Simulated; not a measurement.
ZnSn₂N₃: a bulk modulus from differences

The cell was found from a proposed guess, not taken from experiment.

All numbers below come from an electronic-structure code, DFT PBE, scalar-relativistic, plane waves, PAW. Plane waves to 420 eV, a 10×10×10 mesh through Γ for the 6-atom cell and 0.10 eV Gaussian smearing; no spin polarisation.

```yaml
crystal:
  lattice:
    - [-1.77263, 5.21395, 2.44822]
    - [1.77263, -5.21395, 2.44822]
    - [1.77263, 5.21395, -2.44822]
  atoms:
    - { symbol: Zn, position: [0.99118, 0.99118, 0.00000] }
    - { symbol: Sn, position: [0.66469, 0.00165, 0.66304] }
    - { symbol: Sn, position: [0.33861, 0.00165, 0.33696] }
    - { symbol: N, position: [0.08286, 0.24722, 0.83564] }
    - { symbol: N, position: [0.41158, 0.24722, 0.16436] }
    - { symbol: N, position: [0.76108, 0.26108, 0.50000] }
```

The cell was set to several volumes, with shape and atoms relaxed at each where symmetry leaves them free. Pressure is positive in compression, and energies count from the lowest row. No row has a gap on its mesh.

```
row  V (Å³/atom)  P (GPa)  ΔE (meV/atom)
  1       13.275    19.11           96.5
  2       13.727    13.10           51.2
  3       14.180        ?              ?
  4       14.632     3.68            5.1
  5       15.085     0.00            0.0
  6       15.538    -3.15            4.6
  7       15.990    -5.82           17.3
  8       16.593    -8.77           45.1
```

Question: Find B = −V·ΔP/ΔV from rows 4 and 6 and from rows 1 and 2, and from the two its slope B′ and its value B0 at zero pressure.

Answer: Rows 4 and 6 give −(14.632 + 15.538)/2 × (-3.15 − (3.68))/(15.538 − 14.632) = 113.7 GPa at a mean pressure of 0.27 GPa. Rows 1 and 2 give −(13.275 + 13.727)/2 × (13.10 − (19.11))/(13.727 − 13.275) = 179.5 GPa at a mean pressure of 16.11 GPa. So B′ = (179.5 − 113.7)/(16.11 − (0.27)) = 4.15 and B0 = 113.7 − 4.15 × (0.27) = 112.6 GPa. A third-order Birch–Murnaghan fit to all the energies gives B0 = 113.4 GPa and B′ = 4.3.

Question: Estimate the pressure and energy of row 3.

Answer: From row 5, V0 = 15.085 × (1 + (0.00)/112.6) = 15.085 Å³/atom. Murnaghan's form P = (B0/B′)·[(V0/V)^B′ − 1] gives (112.6/4.15) × [(15.085/14.180)^4.15 − 1] = 7.94 GPa; the computed pressure is 8.01 GPa, so the estimate is off by -0.07 GPa. The work of compression from row 4, with the mean of the two pressures, gives ΔE = 5.1 + (7.94 + 3.68)/2 × (14.632 − 14.180)/160.2 × 1000 = 21.5 meV/atom (1 eV/Å³ = 160.2 GPa); the computed value is 21.5 meV/atom.

An odd number of electrons in the primitive cell allows no gap without spin; a larger cell or a magnetic state could open one. All volumes keep the k mesh of the relaxed cell. A later test with randomly moved atoms came back to the same energy, though modes that don't fit the test's cell weren't probed.

Wall-clock times with 6 atoms in the input, where recorded: PBE cell relaxation (2 runs), 32 to 98 s each; PBE fixed-volume relaxation (7 runs), 74 s to 2.2 min each. They ran on one thread of AMD EPYC 9R45 (Zen 5). Launch command: `dft run input.yaml --threads 1 --pin off --max-ram 2560MiB --backend cpu --events-out ev --progress --plain --runs-dir out`. The times give a sense of scale, and aren't a controlled comparison. The hosts were shared with other jobs. The program was a development build.
